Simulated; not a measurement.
**CaS (rocksalt): gap against strain (epitaxial in the xy plane)**

CaS in the rocksalt structure, relaxed with r2SCAN, then strained (epitaxial in the xy plane; changes of length per length, axes as in the cell below) with the atoms relaxed again within the symmetry that is left. The symmetry is Fm-3m (No. 225, cubic); a = 5.696 Å in the conventional setting, 23.10 Å³ an atom. Ca is surrounded by 6 S at 2.85 Å; S is surrounded by 6 Ca at 2.85 Å. Spin-unpolarised throughout; all numbers are computed.

```yaml
crystal:
  lattice:
    - [0.00000, 2.84795, 2.84795]
    - [2.84795, 0.00000, 2.84795]
    - [2.84795, 2.84795, 0.00000]
  atoms:
    - { symbol: Ca, position: [0.00000, 0.00000, 0.00000] }
    - { symbol: S, position: [0.50000, 0.50000, 0.50000] }
```

Gaps are the least over each mesh (PBE 8×8×8, r2SCAN 8×8×8, HSE06 6×6×6 when unstrained) and the special points, which keep their unstrained names; stress is the change from the unstrained cell, compression positive.

| strain (%) | free normal strain (%) | gap, PBE (eV) | gap, r2SCAN (eV) | gap, HSE06 (eV) | edges, HSE06 | in-plane stress, r2SCAN (GPa) | energy rise, r2SCAN (meV/atom) |
| --- | --- | --- | --- | --- | --- | --- | --- |
| -5.82 | +2.17 | 2.063 | 2.490 | 3.097 | Γ → X | +12.94 | 93.4 |
| -4.88 | +1.81 | 2.120 | 2.549 | 3.157 | Γ → X | +10.20 | 63.2 |
| -2.22 | +0.79 | 2.262 | 2.696 | 3.306 | Γ → X | +3.90 | 11.7 |
| -2.0 | +0.71 | 2.273 | 2.707 | 3.317 | Γ → X | +3.46 | 9.4 |
| 0.0 | 0.00 | 2.363 | 2.801 | 3.411 | Γ → X | 0.00 | 0.0 |

Task: Estimate the row for a strain of +2.34 %.

Result:

| strain (%) | free normal strain (%) | gap, PBE (eV) | gap, r2SCAN (eV) | gap, HSE06 (eV) | edges, HSE06 | in-plane stress, r2SCAN (GPa) | energy rise, r2SCAN (meV/atom) |
| --- | --- | --- | --- | --- | --- | --- | --- |
| +2.34 | -0.78 | 2.423 | 2.859 | 3.482 | Γ → X | -3.06 | 11.0 |

Between zero and the nearest strains the slope of the HSE06 gap against strain is +0.047 eV per percent for negative and +0.030 for positive strain.

The meshes of the hybrids are coarse, so their gaps aren't converged to the digits shown.

Wall times with 2 atoms in the input: PBE single point (6 runs), 0.65 to 4.7 s each; r2SCAN single point (6 runs), 1.3 to 7.9 s each; HSE06 single point (6 runs), 18 s to 2.9 min each. They ran on 2 to 4 threads (processor not recorded). Launch command of the longest: `dft run input.yaml --threads 4 --pin off --max-ram 3686MiB --backend cpu --events-out ev --progress --plain --runs-dir out`. Each time covers all that its run computed. The program was a development build.
